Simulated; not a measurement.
CsCl: frozen-core PAW against all-electron methods

```
Cs Cl
1.0
     0.00000    3.91024    3.91024
     3.91024    0.00000    3.91024
     3.91024    3.91024    0.00000
Cs Cl
1 1
Direct
  0.00000 0.00000 0.00000
  0.25000 0.25000 0.25000
```

Atoms are numbered in the order listed.

The structure comes from a relaxation in the same program, started in the zincblende type, and has space group F-43m. Whether it is a known phase or the ground state wasn't checked.

No spin–orbit coupling, which matters for the heavy atoms here.

Methods: DFT, PBE, PAW with the program's default frozen-core files, scalar-relativistic; DFT, PBE, all-electron LAPW, scalar-relativistic.

For PAW: a Γ-centred 10×10×10 k mesh, Fermi–Dirac smearing of 0.03 eV, cutoff 420 eV, no spin polarisation. LAPW targets a basis error of 1 meV/atom. The runs share mesh, smearing and spin set-up. Plane-wave (PAW) pressures include the program's estimate of the Pulay term.

Stress and pressure are positive in compression.

Levels count from the top of the valence band.

PAW results:

```csv
quantity,PAW
pressure (GPa),0.01
band gap (eV),4.326
highest filled level at X (eV),-0.001
lowest empty level at X (eV),5.980
highest filled level at K (eV),-0.037
lowest empty level at K (eV),5.965
highest filled level at Γ (eV),-0.224
lowest empty level at Γ (eV),4.326
```

Question: What does all-electron LAPW give for the same quantities?

Answer: 
```json
{"quantity": "pressure (GPa)", "LAPW": "0.01"}
{"quantity": "band gap (eV)", "LAPW": "4.326"}
{"quantity": "highest filled level at X (eV)", "LAPW": "-0.001"}
{"quantity": "lowest empty level at X (eV)", "LAPW": "5.981"}
{"quantity": "highest filled level at K (eV)", "LAPW": "-0.037"}
{"quantity": "lowest empty level at K (eV)", "LAPW": "5.965"}
{"quantity": "highest filled level at Γ (eV)", "LAPW": "-0.224"}
{"quantity": "lowest empty level at Γ (eV)", "LAPW": "4.326"}
```

Run times: of two timed runs behind this (inputs of 2 atoms), the shorter took 23 s of wall time and the longer 28 s, on one thread of Arm Neoverse V2. Launch command: `dft run input.yaml --threads 1 --pin off --max-ram 2048MiB --backend cpu --events-out ev --progress --plain --runs-dir out`. The hosts were shared with other jobs. The program was a development build.
